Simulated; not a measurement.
Theory: DFT PBE, scalar-relativistic, plane waves, PAW. All cells share a 420 eV cutoff and Γ-centred k meshes spaced at most about 0.3 Å⁻¹ (about 0.25 or finer for metals, 2π included). No spin polarisation in the final relaxations.

Temperature and zero-point effects are left out.

Two forms of BeZn2Te3 were relaxed alike.

A.

```
Be Zn Te
1.0
     4.25084    0.00000    0.00000
    -2.12542    3.68133    0.00000
     0.00000    0.00000   10.43358
Be Zn Te
1 2 3
Direct
  0.00000 0.00000 0.00053
  0.66667 0.33333 0.32743
  0.33333 0.66667 0.67464
  0.00000 0.00000 0.23506
  0.66667 0.33333 0.58200
  0.33333 0.66667 0.93034
```

B.

```
Be Zn Te
1.0
     3.96896    0.00000    0.00000
    -1.98448    3.43722    0.00000
     0.00000    0.00000    9.85970
Be Zn Te
1 2 3
Cartesian
  0.0000 0.0000 0.0000
  0.0000 2.2915 6.6117
  1.9845 1.1457 3.2480
  1.9845 1.1457 8.3936
  0.0000 0.0000 4.9298
  0.0000 2.2915 1.4661
```

**Question.** Which is lower in energy, and by how much?

**Answer.** A is lower, by 0.35 eV/atom. A has Be and Zn ordered on zinc blende sites, space group P3m1 (No. 156), 27.2 Å³/atom and a gap of 1.61 eV on its mesh; B has Be and Zn ordered on rock salt sites, space group P-3m1 (No. 164), 22.4 Å³/atom and no gap. Counting Te atoms around Be and Zn (those within 1.25 times the shortest such distance or 1.15 times the sum of covalent radii, 1.27 where that leaves under three), A has Be 4, Zn 4 and B has Be 6, Zn 6. The lower one is the more open, so pressure narrows the difference. Both come from invented guesses.

Spin–orbit coupling, which can matter for Te, is left out. Kohn–Sham gaps at this level usually fall short of measured ones. The missing spin–orbit coupling can work the other way here. Cells relaxed within their symmetry can be saddle points.

Of two of the runs behind this (PBE cell relaxation; inputs of 6 atoms), the shorter needed 2.5 min of wall time and the longer 4.6 min, on one thread of AMD EPYC (Zen 3). Launch command: `dft run input.yaml --threads 1 --pin off --max-ram 2560MiB --backend cpu --events-out ev --progress --plain --runs-dir out`. The hosts were shared, and the program was a development build.
